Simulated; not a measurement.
Level of theory: DFT PBE, scalar-relativistic, plane waves, PAW. All cells share a 420 eV cutoff and Γ-centred k meshes spaced about 0.3 Å⁻¹ or finer (0.25 for metals, 2π included). No spin polarisation.

All energies are static (0 K, no zero-point motion).

Compare these two cells of NbAl4Ga2, each relaxed at this level.

A.

```xyz
7
Lattice="2.3337 -8.6277 0.0000 2.3337 8.6277 0.0000 0.0000 0.0000 2.8678" Properties=species:S:1:pos:R:3 pbc="T T T"
Al    2.3337   -6.0925    1.4339
Al    2.3337    6.0925    1.4339
Al    2.3337   -3.6674    0.0000
Al    2.3337    3.6674    0.0000
Nb    0.0000    0.0000    0.0000
Ga    2.3337   -1.2505    1.4339
Ga    2.3337    1.2505    1.4339
```

B.

```xyz
7
Lattice="-2.8179 2.8179 3.8800 2.8179 -2.8179 3.8800 2.8179 2.8179 -3.8800" Properties=species:S:1:pos:R:3 pbc="T T T"
Al    1.4089    1.4089    1.9400
Al    1.4089    1.4089   -1.9400
Al   -1.4089    1.4089    1.9400
Al    1.4089   -1.4089    1.9400
Nb    0.0000    0.0000    3.8800
Ga    0.0000    2.8179    0.0000
Ga    2.8179    0.0000    0.0000
```

Task: Which form is favoured at zero pressure, and by what margin per atom?

Result: B is lower, by 62 meV/atom. A has space group Cmmm (No. 65), 16.5 Å³/atom and no gap on its mesh; B has space group I4/mmm (No. 139), 17.6 Å³/atom and no gap. Counting all near atoms (those within 1.25 times the shortest distance at each site), A has Nb 14, Al 12, Ga 11 and B has Nb 12, Al 10, Ga 10. The lower one is the more open, so pressure narrows the difference. In A, around Al on its first site lie 2 Ga at 2.66 Å, 8 Al at 2.82–2.96 Å and 2 Nb at 2.91 Å; Nb has 2 Nb at 2.87 Å, 4 Al at 2.91 Å and 8 Ga at 3.01 Å; Ga is surrounded by 1 Ga at 2.50 Å, 4 Al at 2.66–2.81 Å, 2 Ga at 2.87 Å and 4 Nb at 3.01 Å; 1 more site not described. In B, Al is surrounded by 2 Nb at 2.78 Å, 4 Ga at 2.78 Å and 4 Al at 2.82 Å; around Nb lie 8 Al at 2.78 Å and 4 Ga at 2.82 Å; Ga has 8 Al at 2.78 Å and 2 Nb at 2.82 Å. Both come from trial cells of a structure search.

Trial moments fell under 0.15 μB along the way in Cmmm and I4/mmm; another start might hold them. With atoms moved at random, A and B came back.

Wall-clock times, where recorded: PBE single point (2 runs, 7 atoms), 6.3 to 12 s each on one thread; PBE cell relaxation (2 runs, 7 atoms), 27 to 80 s each on one thread; PBE phonon run, 8.1 min on 3 threads. They ran on Intel Xeon 6975P-C (Granite Rapids). Launch command of the longest: `dft run input.yaml --threads 3 --pin off --max-ram 7680MiB --backend cpu --events-out ev --progress --plain --runs-dir out`. This isn't a like-for-like benchmark. The hosts were shared, and the program was a development build.
